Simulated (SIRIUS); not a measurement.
ZrS2:

```
Zr S
1.0
     3.64649    0.00000    0.00000
    -1.82325    3.15796    0.00000
     0.00000    0.00000    6.68150
Zr S
1 2
Direct
  0.00000 0.00000 0.50000
  0.00000 0.00000 0.15099
  0.00000 0.00000 0.84901
```

The cell was built by a generator and needn't be a form met in nature.

Base run:

| Item | Value |
| --- | --- |
| Program | SIRIUS 7.10.0 |
| Functional | LDA |
| Potentials or basis | PseudoDojo 0.4.1 PBE standard (scalar relativistic) |
| Cutoff | 915 eV |
| Density cutoff | 3659 eV |
| k mesh | 6 × 6 × 3 |
| Occupations | fermi-dirac, width 0.05 eV |
| Spin | no spin polarisation |
| Hubbard terms | Zr d U = 4 eV |

Its results: band gap on the k mesh none (metal or under the smearing width); pressure -2.2 GPa; largest force 0.052 eV/Å.

Task: After a change of settings the same cell gave: band gap on the k mesh none (metal or under the smearing width); pressure -3.7 GPa; largest force 0.420 eV/Å. Which change was it?
A. hubbard terms from Zr d U = 4 eV to Zr d U = 2 eV
B. hubbard terms from Zr d U = 4 eV to none; hubbard projectors from orthogonalised atomic orbitals to none; start of the occupations from the program's own to none
C. hubbard terms from Zr d U = 4 eV to Zr d U = 8 eV

Result: A.

Caveats: the potentials were made for another functional, which shifts forces and pressure; U without spin polarisation on a metal has little footing.

Wall times with 3 atoms in the input: LDA single point, 1.9 min; LDA+U single point (4 runs), 2.8 to 4.5 min each. They ran on one thread of Arm Neoverse V1. This isn't a like-for-like benchmark. The hosts were shared, so the times are rough.
